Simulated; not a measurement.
An ordered 4-atom cell of Na2BrF on the rocksalt lattice (R-3m), relaxed with r2SCAN: 7 runs, each a construction of maximally localised Wannier functions. Space group R-3m (No. 166), trigonal; a = 3.760 Å, c = 18.383 Å in the conventional setting, 18.75 Å³ an atom. Around F lie 6 Na at 2.49 Å; around Br lie 6 Na at 2.85 Å; around Na lie 3 F at 2.49 Å and 3 Br at 2.85 Å. The cell comes from a prototype generator: it can be a known phase or a hypothetical one. Spin polarisation is off.

```xyz
4
Lattice="1.8799 1.0853 6.1277 -1.8799 1.0853 6.1277 0.0000 -2.1707 6.1277" Properties=species:S:1:pos:R:3 pbc="T T T"
F     1.8799    1.0853    6.1277
Br    0.0000    0.0000    9.1916
Na    0.0000    0.0000    4.9145
Na    0.0000    0.0000   13.4686
```

Windows count from the top of the filled bands; a dash means that no such window was set (without an outer window there is no disentanglement).

```json
{"functional": "PBE", "SCF mesh": "6×6×6", "trial orbitals": "F s, F p, Br s, Br p", "functions": "8", "mesh": "6×6×6", "window (eV)": "–", "frozen (eV)": "–", "Ω total (Å²)": "7.68", "Ω invariant (Å²)": "6.43", "largest spread (Å²)": "1.28", "least projectability": "0.89", "interpolation miss of the model's filled bands (eV, to the nearest computed level)": "0.008"}
{"functional": "PBE", "SCF mesh": "6×6×6", "trial orbitals": "F s, F p, Br s, Br p", "functions": "8", "mesh": "8×8×8", "window (eV)": "–", "frozen (eV)": "–", "Ω total (Å²)": "7.78", "Ω invariant (Å²)": "6.51", "largest spread (Å²)": "1.30", "least projectability": "0.89", "interpolation miss of the model's filled bands (eV, to the nearest computed level)": "0.002"}
{"functional": "r2SCAN", "SCF mesh": "6×6×6", "trial orbitals": "F s, F p, Br s, Br p", "functions": "8", "mesh": "6×6×6", "window (eV)": "–", "frozen (eV)": "–", "Ω total (Å²)": "9.00", "Ω invariant (Å²)": "7.79", "largest spread (Å²)": "1.26", "least projectability": "0.66", "interpolation miss of the model's filled bands (eV, to the nearest computed level)": "0.006"}
{"functional": "r2SCAN", "SCF mesh": "6×6×6", "trial orbitals": "F p, Br p", "functions": "6", "mesh": "6×6×6", "window (eV)": "–", "frozen (eV)": "–", "Ω total (Å²)": "6.75", "Ω invariant (Å²)": "6.73", "largest spread (Å²)": "1.69", "least projectability": "0.97", "interpolation miss of the model's filled bands (eV, to the nearest computed level)": "0.006"}
{"functional": "HSE06", "SCF mesh": "6×6×6", "trial orbitals": "F s, F p, Br s, Br p", "functions": "8", "mesh": "6×6×6", "window (eV)": "–", "frozen (eV)": "–", "Ω total (Å²)": "7.71", "Ω invariant (Å²)": "6.46", "largest spread (Å²)": "1.25", "least projectability": "0.85", "interpolation miss of the model's filled bands (eV, to the nearest computed level)": "–"}
```

Task: Estimate from these rows what the further settings give.
```csv
functional,SCF mesh,trial orbitals,functions,mesh,window (eV),frozen (eV)
PBE,6×6×6,"F s, F p, Br s, Br p",8,4×4×4,–,–
PBE,6×6×6,"F p, Br p",6,6×6×6,–,–
```

Result:

| functional | SCF mesh | trial orbitals | functions | mesh | window (eV) | frozen (eV) | Ω total (Å²) | Ω invariant (Å²) | largest spread (Å²) | least projectability | interpolation miss of the model's filled bands (eV, to the nearest computed level) |
| --- | --- | --- | --- | --- | --- | --- | --- | --- | --- | --- | --- |
| PBE | 6×6×6 | F s, F p, Br s, Br p | 8 | 4×4×4 | – | – | 7.43 | 6.19 | 1.24 | 0.89 | 0.050 |
| PBE | 6×6×6 | F p, Br p | 6 | 6×6×6 | – | – | 6.91 | 6.89 | 1.73 | 0.96 | 0.008 |

For F s, F p, Br s, Br p with PBE the spread goes 7.43 Å² (4×4×4), 7.68 Å² (6×6×6), 7.78 Å² (8×8×8): finite differences on a coarse mesh understate it.

The runs are scalar-relativistic, without spin-orbit coupling.

Time and hardware: 7 timed runs behind this (inputs of 4 atoms) took 2.8 s to 5.3 min of wall time each (median 6.2 s), on 4 threads of Arm Neoverse V1. Launch command: `dft run input.yaml --threads 4 --pin off --max-ram 3686MiB --backend cpu --events-out ev --progress --plain --runs-dir out`. The hosts were shared, and the program was a development build.
